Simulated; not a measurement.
MoS2 — ³³S NMR of the central transition

Cell: an entry of the Crystallography Open Database (COD) whose atoms were relaxed with PBE, the cell held.

```
CELL_PARAMETERS angstrom
1.58150 0.91308 6.12333
-1.58150 0.91308 6.12333
0.00000 -1.82616 6.12333
ATOMIC_POSITIONS crystal
Mo 0.99999 0.99999 0.99999
S 0.24830 0.24830 0.24830
S 0.41841 0.41841 0.41841
```

Sites (sets of like atoms) are named by element and the number of their first atom in this list.

Computed with an electronic-structure code: DFT, r2SCAN, plane waves and PAW, scalar-relativistic, collinear spin, 500 eV cutoff, Γ-centred 16×16×16 k-points, Fermi–Dirac smearing 0.02 eV. Start moments as typed (μB): 2 on each Mo, none on the rest.

³³S has I = 3/2 and Q = -69.40 mb (Pyykkö 2018); at 28.2 T its Larmor frequency is ν₀ = 92.3 MHz. Only the quadrupole interaction is simulated: positions count from each site's isotropic chemical shift, and shift anisotropy, dipolar and J coupling are left out.

Task: What does the ³³S spectrum (static powder) show for each site?

Result: 

```
site     first shell  C_Q (MHz)     η  P_Q (MHz)  δ_QIS (ppm)  breadth (kHz)
  S2  3 Mo at 2.40 Å       9.10  0.00       9.10         -243            117
  S3  3 Mo at 2.40 Å       8.78  0.00       8.78         -226            109
```

δ_QIS = −(ν_Q²/30ν₀²)[I(I+1) − 3/4](1 + η²/3) × 10⁶ ppm with ν_Q = 3|C_Q|/[2I(2I−1)]; it falls as 1/B₀² in ppm, and the breadth as 1/B₀ in kHz.

An axis of threefold or higher order runs through S2 and S3, so V_zz lies along it and η is zero.

The program didn't check the stability of this electronic state in full, so a lower one may lie near. Without spin–orbit coupling (the program notes it for Mo) the gradients can shift by some per cent, and by up to a factor of two, as the program warns. The start moments die out, and the run ends without spin.

Time and hardware: the run behind this (3 atoms in its input) took 4.4 min on one thread of Intel Xeon Platinum 8488C (Sapphire Rapids), with a peak memory of 1.3 GiB. Command: `dft run input.yaml --threads 1 --pin off --max-ram 3072MiB --backend cpu --events-out ev --progress --plain --runs-dir out`. The host was shared with other jobs. The program was a development build.
